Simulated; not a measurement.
Input

```yaml
crystal:
  lattice:
    - [2.8164691192, 0.0, 0.0]
    - [-1.4082345596, 2.4391338062, 0.0]
    - [0.0, 0.0, 4.4617599413]
  atoms:
    - { symbol: Ti, position: [0.3333333333, 0.6666666667, 0.25] }
    - { symbol: Ti, position: [0.6666666667, 0.3333333333, 0.75] }
hamiltonian:
  xc: pbe
  pseudopotentials:
    kind: paw
    paw:
      Ti: "pseudopotentials/Ti.paw"
basis:
  ecutwfc: 420
  fft_grid_basis: typed
kpoints:
  mp_grid: { grid: [20, 20, 11], shift: [0, 0, 0] }
magnetization:
  spin_polarized: false
scf:
  occupations: { method: fermi_dirac, width: 0.1 }
output:
  stress: true
```

and its output:

```
Engine: dft, x86_64-unknown-linux-gnu
Pseudopotentials: kind: paw
Pseudopotential: Ti, paw, valence charge 12, recommended cutoff 420 eV (normal) 
Functional definition: PBE
  parameter kappa = 0.804
  parameter beta = 0.06672455060314922
  exchange = pbe_x(kappa = kappa, mu = beta*pi^2/3)
  correlation = pbe_c(beta = beta)
Crystal: 2 atoms, lattice volume = 30.651 Å³
Basis set: ecut = 420 eV, 603 PW (Γ)
Bands: 16, of which v1, the nominal top of the filled ones, is band 12 counted from 1 (11 counted from 0)
Symmetry: 24 space group operations
Space group: P63/mmc (ITA 194), of the structure as read, at distance tolerance 3.1e-5 Å
k-points: 264 of 4400
Non-local potential: Ti, projectors of the file, l = 0: 3, l = 1: 2, l = 2: 3, l = 3: 1
PAW form: soft (Blöchl's): semilocal exchange-correlation on the pseudo side does not see the compensation charge
PAW one-centre angular grid: Ti, 590 points (default); XC on 64 Gauss nodes
Initial density: superposition of atomic densities (neutral atoms: chi_scale 0, normalization atom), corrected by the library's trained network
Initial wavefunctions: pseudopotential atomic-orbital guess
Functional: x = pbe(κ = 0.804, μ = 0.2195149727645171), c = pbe(β = 0.06672455060314922)
SCF iter   1: F=—  HF=-4999.159510 eV  |F-HF|=—  |Δ(HF+E_count)|=         —  Δρ=4.95e-3  dr2=3.13e-3  ethr=1.77e-3  ⟨swp⟩=3.5  Hψ=16990  notcnv=0
SCF iter   2: F=—  HF=-4999.158875 eV  |F-HF|=—  |Δ(HF+E_count)|=   6.36e-4  Δρ=2.69e-3  dr2=1.00e-3  ethr=1.30e-5  ⟨swp⟩=1.0  Hψ=6336  notcnv=0
SCF iter   3: F=—  HF=-4999.159026 eV  |F-HF|=—  |Δ(HF+E_count)|=   1.51e-4  Δρ=2.55e-4  dr2=8.33e-6  ethr=4.18e-6  ⟨swp⟩=2.2  Hψ=5712  notcnv=0
SCF iter   4: F=—  HF=-4999.159028 eV  |F-HF|=—  |Δ(HF+E_count)|=   2.50e-6  Δρ=6.30e-5  dr2=1.01e-6  ethr=3.47e-8  ⟨swp⟩=2.1  Hψ=7043  notcnv=0
iter 5 did not close the SCF: its close was put off for the readings that it lacked (scf_convergence_deferred on its scf_iter line)
SCF iter   5: F=-4999.159028 eV  HF=-4999.159028 eV  |F-HF|=4.39e-9  |Δ(HF+E_count)|=   3.13e-7  Δρ=1.05e-5  dr2=2.03e-8  ethr=4.22e-9  ⟨swp⟩=2.1  Hψ=6898  notcnv=0
SCF iter   6: F=-4999.159028 eV  HF=-4999.159028 eV  |F-HF|=5.91e-11  |Δ(HF+E_count)|=   2.10e-9  Δρ=9.47e-7  dr2=7.41e-11  ethr=8.45e-11  ⟨swp⟩=1.1  Hψ=13796  notcnv=0
SCF 1 converged in 6 iterations: F = -4999.159028 eV  dr2 = 7.41e-11
SCF converged after 6 iterations
Free energy (F): -4999.159028 eV
Harris-Foulkes:  -4999.159028 eV  (|F-HF|=5.91e-11)
Internal energy: -4999.092119 eV  (E = F + TS)
E sigma→0 (E₀):  -4999.125574 eV
Entropy (-TS):   -0.066909 eV (-33.454 meV/atom)
Fermi energy:    15.446996 eV
--- Per-component energies (eV) ---
  E_band       = -261.916890
  E_kinetic    = 552.036074
  E_local      = -1487.374673  (includes V_loc(G=0)·N_el)
  E_nonlocal   = 16.855298
  E_hartree    = 623.599033
  E_xc         = -197.184571
  E_vxc        = -246.933397  (∫ρ·V_xc dr)
  E_paw        = -2096.354348  (= ΣΔE_a)
  E_vpaw       = -343.698622  (= ΣTr[D̂ρ^β])
  E_aug_tail   = 0.000291  (compensation charges beyond the density's cutoff)
  E_ewald      = -2410.669225
  E_smearing   = -0.066909  (= −TS)
  E_closure    = 0.000000  (closes the sum)
  Σ components = -4999.159028   (vs F -4999.159028, Δ=0.00e0)
--- Stress (GPa, compression-positive) ---
       17.652185       0.000000      -0.000000
        0.000000      17.652185       0.000000
       -0.000000       0.000000      18.028865
  P = ⅓ Tr σ = 17.7777 GPa (177.777 kbar)
```

Cost: the PBE equation of state behind this (2 atoms in its input) took 6.3 s on one thread (processor not recorded). The program was a development build.
